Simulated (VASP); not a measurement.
Write the native input for VASP 6.6.1 that does the following.

```yaml
Task: work function
Functional: LDA
Potentials_or_basis: VASP PAW LDA potentials, release 64 (Fe)
Cutoff: 520 eV
k_mesh: 12 × 12 × 1
Occupations: gaussian, width 0.1 eV
Spin: collinear spin, ferromagnetic start
Starting_moments: "[3.0, 3.0, 3.0, 3.0, 3.0, 3.0, 3.0] μB"
Further_INCAR_settings: ALGO = Fast; EDIFF = 1e-06
```

The structure of Fe lies in POSCAR:

```
Fe
1.0
    2.8670000000      0.0000000000      0.0000000000
    1.4335000000      2.0272751417      0.0000000000
    0.0000000000      0.0000000000     26.1636508500
Fe
7
Direct
    0.0000000000      0.0000000000      0.2675467594
    0.5000000000      0.0000000000      0.3450311730
    0.0000000000      0.0000000000      0.4225155865
    0.5000000000      0.0000000000      0.5000000000
    0.0000000000      0.0000000000      0.5774844135
    0.5000000000      0.0000000000      0.6549688270
    0.0000000000      0.0000000000      0.7324532406
```

The slab is cut from a database's or a generator's crystal, which needn't be the stable form of the element.

One way to write it, as run:

INCAR

```
SYSTEM = Fe
ALGO = Fast
EDIFF = 1E-6
ENCUT = 520
GGA = CA
ISIF = 2
ISMEAR = 0
ISPIN = 2
LASPH = .TRUE.
LCHARG = .TRUE.
LELF = .TRUE.
LMAXMIX = 4
LORBIT = 11
LREAL = .FALSE.
LVACPOTAV = .TRUE.
LVHAR = .TRUE.
LWAVE = .FALSE.
MAGMOM = 3 3 3 3 3 3 3
NELM = 100
PREC = Accurate
SIGMA = 0.1
```

KPOINTS

```
k-points
0
G
  12 12 1
  0 0 0
```

Potentials or basis: VASP PAW LDA potentials, release 64 (Fe).

Command:

```sh
$ cat potpaw_LDA.64/Fe/POTCAR > POTCAR
$ mpirun -np 1 vasp_std > vasp.out
```

Results of the run:

- Largest force: 0.930 eV/Å
- Band gap on the k mesh: none (metal or under the smearing width)
- Net moment: 16.15 μB per cell
- Site moments: Fe +2.47, +2.25, +2.16, +2.13 μB
- Valence electrons inside the program's atomic spheres: Fe 7.05, 7.21

It took 25 min on 1 thread of Intel(R) Xeon(R) Platinum 8488C (Sapphire Rapids), on a shared host, peak memory 0.47 GiB.
